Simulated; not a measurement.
**TlCl (rocksalt type): testing the settings of optics runs**

Which of these optics inputs for TlCl (rocksalt type) end well? Each is run as it stands.

Computed with an electronic-structure code (plane waves, PAW; the settings change from run to run, as each input shows, unless a step's input says otherwise).

## (1) The system as given

It takes space group Fm-3m (No. 225, cubic). The conventional cell has a = 6.433 Å, b = 6.433 Å, c = 6.433 Å, α = 90.00°, β = 90.00°, γ = 90.00°. Tl (site symmetry m-3m) has 6 Cl at 3.22 Å in its first shell of neighbours. Cl (site symmetry m-3m) is surrounded by 6 Tl at 3.22 Å.

As a file:

```cif
data_structure
_symmetry_space_group_name_H-M 'Fm-3m'
_symmetry_Int_Tables_number 225
_cell_length_a 6.4327
_cell_length_b 6.4327
_cell_length_c 6.4327
_cell_angle_alpha 90.000
_cell_angle_beta 90.000
_cell_angle_gamma 90.000
_cell_volume 266.18
loop_
_atom_site_label
_atom_site_type_symbol
_atom_site_symmetry_multiplicity
_atom_site_Wyckoff_symbol
_atom_site_fract_x
_atom_site_fract_y
_atom_site_fract_z
_atom_site_occupancy
Tl1 Tl 4 a 0.00000 0.00000 0.00000 1
Cl1 Cl 4 b 0.50000 0.00000 0.00000 1
```

The cell was relaxed beforehand with r2SCAN; those runs aren't shown. No run includes spin-orbit coupling, which matters for Tl.

For scale, an earlier run with the standard settings (PBE, 6×6×6, gaussian width 0.1 eV, scissors 0 eV) gave ε∞ 4.82; tallest peak of ε₂: 9.4 at 5.50 eV.

## (2) Run 1

input.yaml reads:

```yaml
crystal:
  lattice:
    - [0.0, 3.2163560132, 3.2163560132]
    - [3.2163560132, 0.0, 3.2163560132]
    - [3.2163560132, 3.2163560132, 0.0]
  atoms:
    - { symbol: Tl, position: [0.0, 0.0, 0.0] }
    - { symbol: Cl, position: [0.5, 0.5, 0.5] }
kpoints:
  mp_grid: { grid: [4, 4, 4] }
hamiltonian:
  xc: r2scan
scf:
  occupations: { method: fixed }
output:
  optics:
    e_range: [2, 15]
    de: 0.2
    sigma: 0.15
    scissors: 0
    scheme: fermi_dirac
    bands: scf
    kdotp_interpolation: "off"
```

Run with:

```
dft run input.yaml --threads 4 --pin off --max-ram 3686MiB --backend cpu --events-out ev --progress --plain --runs-dir out
```

Output:

```text
Warning: RAYON_NUM_THREADS=4 ignored (pool sized by the plan → 4); use --threads N
Engine: dft, aarch64-unknown-linux-gnu
Pseudopotentials: kind: paw
Pseudopotential: Tl, paw, valence charge 13, recommended cutoff 500 eV (meta_gga), Tl.paw
Pseudopotential: Cl, paw, valence charge 7, recommended cutoff 500 eV (meta_gga), Cl.paw
Functional definition: r2SCAN
  parameter k0 = 0.174
  parameter k1 = 0.065
  parameter a1 = 4.9479
  exchange = r2scan_x(k0 = k0, k1 = k1, a1 = a1)
  correlation = r2scan_c
Crystal: 2 atoms, lattice volume = 66.546 Å³
Basis set: ecut = 500 eV, 1687 PW (Γ), exchange–correlation on 144×144×144 points (64 copies of the dense FFT grid, shifted against one another)
Bands: 14, of which v1, the nominal top of the filled ones, is band 10 counted from 1 (9 counted from 0)
Symmetry: 48 space group operations
Space group: Fm-3m (ITA 225), of the structure as read, at distance tolerance 4.1e-5 Å
k-points: 8 of 64
Non-local potential: Tl, projectors of the file, l = 0: 2, l = 1: 2, l = 2: 2, l = 3: 1
Non-local potential: Cl, projectors of the file, l = 0: 2, l = 1: 2, l = 2: 2
PAW form: soft (Blöchl's): semilocal exchange-correlation on the pseudo side does not see the compensation charge
PAW frozen core: Tl, regenerated for the run's functional (the file was generated under x = pbe(κ = 0.804, μ = 0.2195149727645171), c = pbe(β = 0.06672455060314922))
PAW frozen core: Cl, regenerated for the run's functional (the file was generated under x = pbe(κ = 0.804, μ = 0.2195149727645171), c = pbe(β = 0.06672455060314922))
PAW one-centre angular grid: Tl, 590 points (default); XC on 160 Gauss nodes
PAW one-centre angular grid: Cl, 302 points (default); XC on 160 Gauss nodes
Initial density: superposition of atomic densities (neutral atoms: chi_scale 0, normalization atom), corrected by the library's trained network
Initial wavefunctions: pseudopotential atomic-orbital guess
Functional: x = r2scan, c = r2scan; τ floored in thin density (d = 2e-4 eV/Å³)
SCF iter   1: F=—  HF=-12544.445059 eV  |F-HF|=—  |Δ(HF+E_count)|=         —  Δρ=6.32e-3  dr2=2.25e-2  dr2_τ=2.85e-3  ethr=1.77e-3  ⟨swp⟩=4.9  Hψ=556  notcnv=0  defer=9
preconditioner: auto → none  [insulator: Δε(μ)=2.705 eV  Ē_g=13.828 eV  n_scr=14 (ndim 8)  ℏωp=20.4 eV  f_vac=0.067  ε∞_Penn≈3.2]
SCF iter   2: F=—  HF=-12544.442117 eV  |F-HF|=—  |Δ(HF+E_count)|=   2.94e-3  Δρ=1.58e-3  dr2=1.57e-3  dr2_τ=7.49e-4  ethr=1.12e-4  ⟨swp⟩=3.0  Hψ=290  notcnv=0  defer=9
SCF iter   3: F=—  HF=-12544.442095 eV  |F-HF|=—  |Δ(HF+E_count)|=   2.20e-5  Δρ=7.87e-4  dr2=1.99e-4  dr2_τ=2.80e-5  ethr=7.87e-6  ⟨swp⟩=2.4  Hψ=175  notcnv=0  defer=10
SCF iter   4: F=—  HF=-12544.442134 eV  |F-HF|=—  |Δ(HF+E_count)|=   3.88e-5  Δρ=2.99e-4  dr2=3.49e-5  dr2_τ=3.20e-6  ethr=9.93e-7  ⟨swp⟩=2.0  Hψ=136  notcnv=0  defer=10
SCF iter   5: F=—  HF=-12544.442146 eV  |F-HF|=—  |Δ(HF+E_count)|=   1.21e-5  Δρ=5.16e-5  dr2=8.30e-7  dr2_τ=3.11e-8  ethr=1.75e-7  ⟨swp⟩=2.1  Hψ=177  notcnv=0
SCF iter   6: F=—  HF=-12544.442147 eV  |F-HF|=—  |Δ(HF+E_count)|=   1.00e-6  Δρ=6.06e-6  dr2=2.76e-8  dr2_τ=1.19e-9  ethr=4.15e-9  ⟨swp⟩=2.8  Hψ=192  notcnv=0
SCF iter   7: F=—  HF=-12544.442147 eV  |F-HF|=—  |Δ(HF+E_count)|=   7.16e-9  Δρ=3.62e-7  dr2=1.25e-10  dr2_τ=6.77e-12  ethr=1.38e-10  ⟨swp⟩=2.0  Hψ=189  notcnv=0
SCF iter   8: F=-12544.442147 eV  HF=-12544.442147 eV  |F-HF|=1.09e-11  |Δ(HF+E_count)|=  4.18e-11  Δρ=2.29e-8  dr2=2.52e-13  dr2_τ=8.08e-14  ethr=1.00e-12  ⟨swp⟩=5.0  Hψ=494  notcnv=0
SCF 1 converged in 8 iterations: F = -12544.442147 eV  dr2 = 2.52e-13
NSCF: frozen V_eff on 1 k-points
SCF converged after 8 iterations
Free energy (F): -12544.442147 eV
Harris-Foulkes:  -12544.442147 eV  (|F-HF|=1.09e-11)
Internal energy: -12544.442147 eV  (E = F + TS)
E sigma→0 (E₀):  -12544.442147 eV
Fermi energy:    3.458002 eV
--- Per-component energies (eV) ---
  E_band       = -80.761525
  E_kinetic    = 492.497021
  E_local      = -1353.120511  (includes V_loc(G=0)·N_el)
  E_nonlocal   = 346.570065
  E_hartree    = 488.206161
  E_xc         = -323.412380
  E_vxc        = -292.156197  (∫ρ·V_xc dr)
  E_paw        = -10855.411385  (= ΣΔE_a)
  E_vpaw       = -270.313237  (= ΣTr[D̂ρ^β])
  E_aug_tail   = 0.000053  (compensation charges beyond the density's cutoff)
  E_vtau       = 19.348973  (kinetic-family band-sum trace: ∫τ·v_τ [+ j·A + Jᵃ·Aᵃ] dr)
  E_ewald      = -1340.674527
  E_core_change = 0.903354  (= ΣΔE_core)
  E_smearing   = -0.000000  (= −TS)
  E_closure    = -0.000000  (closes the sum)
  Σ components = -12544.442147   (vs F -12544.442147, Δ=0.00e0)
--- Band table (eV; the first three rows and the last of 8) ---
  k-point 0: bands = ["-11.0520", "-6.6899", "-6.6899", "-6.6899", "-6.6570", "-6.6570", "-0.5054", "1.4901", "1.4901", "1.4901", "10.8575", "10.8575", "10.8575", "12.8076"]
  k-point 1: bands = ["-10.9707", "-6.6905", "-6.6890", "-6.6890", "-6.6589", "-6.6589", "-1.1866", "1.5675", "1.5675", "2.4773", "7.9509", "9.4971", "9.4971", "12.4175"]
  k-point 2: bands = ["-10.8865", "-6.7068", "-6.7068", "-6.6930", "-6.6419", "-6.6419", "-1.6356", "1.6518", "1.6518", "3.4580", "6.1694", "8.6451", "8.6451", "13.1616"]
  k-point 7: bands = ["-10.8922", "-6.6766", "-6.6766", "-6.6666", "-6.6341", "-6.5662", "-0.7126", "0.6586", "0.6586", "2.4727", "8.2956", "8.8283", "8.8283", "13.6841"]
```

It took 1.2 s on 4 threads of Arm Neoverse V1, shared host; peak memory 0.49 GiB.

From the head of optics.tsv:

```
# eps_inf(xx yy zz) = 4.058342 4.058342 4.058342
# eps_inf_bands = summed_by_request
# eps_inf_summed_bands(xx yy zz) = 4.058342 4.058342 4.058342
# eps_inf_relative_error = 0.1590
# f_sum_n_eff(xx yy zz) = 7.083512 7.083512 7.083512 of n_electrons = 20.000000
# n_bands = 14
# valid_up_to_ev = 7.148080
# least_direct_gap_ev = 2.711362e0 at k(fractional) = 0.000000 0.000000 -0.500000, k_point = 2, channel = 0, bands = 9 10 (counted from 0)
```

The dielectric function from optics.tsv (isotropic), cut at 7.0 eV, above which the bands summed leave lines out:

```
E (eV)  ε₂ xx  ε₁ xx
  2.00   0.05   4.78
  2.20   0.18   5.08
  2.40   0.59   5.39
  2.60   1.30   5.24
  2.80   1.36   4.46
  3.00   0.67   4.33
  3.20   0.26   4.87
  3.40   0.24   5.62
  3.60   0.68   6.54
  3.80   1.99   7.30
  4.00   3.80   6.50
  4.20   3.65   4.79
  4.40   2.76   4.64
  4.60   2.22   4.97
  4.80   1.91   6.27
  5.00   3.35   8.05
  5.20   6.37   8.07
  5.40   8.43   5.81
  5.60   8.46   3.58
  5.80   8.52   2.00
  6.00   7.28  -0.15
  6.20   5.39  -0.10
  6.40   5.00   0.33
  6.60   4.61   0.35
  6.80   4.75   0.97
  7.00   5.85   0.13
```

Tallest peaks of ε₂ in the range shown: 1.4 at 2.80 eV, 3.8 at 4.00 eV, 8.5 at 5.80 eV.

## (3) Run 2

input.yaml, as its differences from that of step 2:

```diff
@@ -11,3 +11,3 @@
 hamiltonian:
-  xc: r2scan
+  xc: pbe
 scf:
@@ -16,8 +16,7 @@
   optics:
-    e_range: [2, 15]
-    de: 0.2
-    sigma: 0.15
-    scissors: 0
-    scheme: fermi_dirac
+    e_range: [0, 6]
+    de: 0.1
+    sigma: 0.25
+    scissors: 1.5
+    scheme: gaussian
     bands: scf
-    kdotp_interpolation: "off"
```

Run with:

```
dft run input.yaml --threads 4 --pin off --max-ram 3686MiB --backend cpu --events-out ev --progress --plain --runs-dir out
```

Output, cut to the lines that bear on the results:

```text
Warning: RAYON_NUM_THREADS=4 ignored (pool sized by the plan → 4); use --threads N
[...]
[... 1 set-up line as earlier in the session ...]
Pseudopotential: Tl, paw, valence charge 13, recommended cutoff 420 eV (normal), Tl.paw
Pseudopotential: Cl, paw, valence charge 7, recommended cutoff 420 eV (normal), Cl.paw
Functional definition: PBE
[...]
Crystal: 2 atoms, lattice volume = 66.546 Å³
Basis set: ecut = 420 eV, 1291 PW (Γ)
Bands: 14, of which v1, the nominal top of the filled ones, is band 10 counted from 1 (9 counted from 0)
[... 2 set-up lines as earlier in the session ...]
k-points: 8 of 64
[...]
SCF iter   1: F=—  HF=-12525.693412 eV  |F-HF|=—  |Δ(HF+E_count)|=         —  Δρ=7.06e-4  dr2=3.09e-4  ethr=1.77e-3  ⟨swp⟩=4.0  Hψ=506  notcnv=0  defer=7
[...]
SCF iter   8: F=-12525.692146 eV  HF=-12525.692146 eV  |F-HF|=3.64e-12  |Δ(HF+E_count)|=  2.00e-11  Δρ=8.71e-8  dr2=9.02e-12  ethr=1.00e-12  ⟨swp⟩=2.6  Hψ=498  notcnv=0
[...]
NSCF: frozen V_eff on 1 k-points
SCF converged after 8 iterations
Free energy (F): -12525.692146 eV
[...]
E sigma→0 (E₀):  -12525.692146 eV
Fermi energy:    3.748753 eV
[...]
--- Band table (eV; the first three rows and the last of 8) ---
  k-point 0: bands = ["-10.1019", "-6.0370", "-6.0370", "-6.0370", "-6.0151", "-6.0151", "-0.2612", "1.8968", "1.8968", "1.8968", "10.6647", "10.6647", "10.6647", "12.6494"]
[...]
```

Run time: 1.7 s. Hardware: 4 threads of Arm Neoverse V1, shared host; peak memory 0.41 GiB.

From the head of optics.tsv:

```
# eps_inf(xx yy zz) = 3.592972 3.592972 3.592972
# eps_inf_bands = summed_by_request
# eps_inf_summed_bands(xx yy zz) = 3.592972 3.592972 3.592972
# eps2_relative_error = 0.0052
# eps_inf_relative_error = 0.0037
# f_sum_n_eff(xx yy zz) = 6.844840 6.844840 6.844840 of n_electrons = 20.000000
# n_bands = 14
# valid_up_to_ev = 9.084116
# least_direct_gap_ev = 2.406955e0 at k(fractional) = 0.000000 0.000000 -0.500000, k_point = 2, channel = 0, bands = 9 10 (counted from 0)
```

The dielectric function from optics.tsv (isotropic), one row in 2:

```csv
E (eV),ε₂ xx,ε₁ xx
3.30,0.00,4.45
3.50,0.00,4.65
3.70,0.04,4.91
3.90,0.20,5.23
4.10,0.47,5.46
4.30,0.70,5.62
4.50,0.90,5.81
4.70,1.16,6.08
4.90,1.57,6.39
5.10,2.18,6.55
5.30,2.69,6.43
5.50,2.95,6.45
5.70,3.40,6.68
5.90,4.06,6.87
```

## (4) Summary

```tsv
run	settings	ended	result	time
1	r2SCAN, 4×4×4, fermi-dirac width 0.15 eV, scissors 0 eV	converged	ε∞ 4.06; tallest peak of ε₂: 8.5 at 5.80 eV (complete to 7.0 eV)	1.2 s
2	PBE, 4×4×4, gaussian width 0.25 eV, scissors 1.5 eV	converged	ε∞ 3.59; tallest peak of ε₂: no peak (range ends at 6.0 eV)	1.7 s
```

2 converged. Among the runs without a faulty setting ε∞ spans 3.59 (PBE, scissors 1.5 eV) to 4.06 (r2SCAN, scissors 0 eV); the bands summed and other settings may differ too, as the inputs show. These numbers test the settings; they aren't properties of the solid.
